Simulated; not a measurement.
# Hf started on a B site in zincblende BN, 64 atoms, charge +1

All numbers come from an electronic-structure code (PAW, plane waves, no spin–orbit coupling) at the single k point (¼, ¼, ¼) without its symmetry partners. The atoms were relaxed with PBEsol in a fixed cell; other functionals are single points on those atoms unless said otherwise. The valence top and gap of the host come from its small cell on a dense mesh, with the band extrema sought between the mesh points, lined up by the mean potential, PBEsol gap 4.30 eV, HSE06 gap 5.80 eV. The charge correction uses an assumed dielectric constant of 7.1.

Cell: a = 7.212 Å, b = 7.212 Å, c = 7.212 Å, α = 90.00°, β = 90.00°, γ = 90.00°.

Nearest atoms after relaxation, from the placed atom (for vacancies from the middle of the vacant sites): N at 1.88 Å, N at 1.88 Å, N at 1.88 Å, N at 1.91 Å, B at 2.58 Å, B at 2.58 Å, B at 2.58 Å, B at 2.64 Å.

Chemical potentials μ are those of reference phases of the elements at zero temperature by the same functional (the usual solids, diamond for C, grey Sn, and the molecules H2, N2, O2, F2, Cl2, Br2 and S8).

```
functional  E(defect) − E(host) − Σ nμ + q·E_VBM (eV)  monopole (eV)  alignment (eV)  formation energy at E_F = VBM (eV)  moment (μB)            wall time, shared host
    PBEsol                                       4.98           0.40            0.76                                6.14  0 (no spin)  47 s on NVIDIA H100 (relaxation)
     HSE06                                       4.46           0.40            0.78                                5.64  0 (no spin)               30 s on NVIDIA H100
```

(1) How does the monopole term follow by hand for this cubic cell?

HSE06 one-electron levels near the gap (the ten most localised at most), from the host's valence top, not corrected for the charge's images:

```csv
level (eV),spin,filling,atoms sharing it,element of the atom with most weight
-0.10,both,2.00,40.9,spread
-0.09,both,2.00,40.8,spread
```

All elements are taken at their own reference at once; growth conditions shift these energies, within the limits that competing phases set.

One k point and a cell of this size can leave errors of several tenths of an eV in such numbers.

## Answers

(1) q²·α·e²/(4πε₀)/(2εL) with the Madelung constant α = 2.837 and e²/4πε₀ = 14.40 eV·Å: 1 × 2.837 × 14.40 / (2 × 7.1 × 7.212) = 0.40 eV.
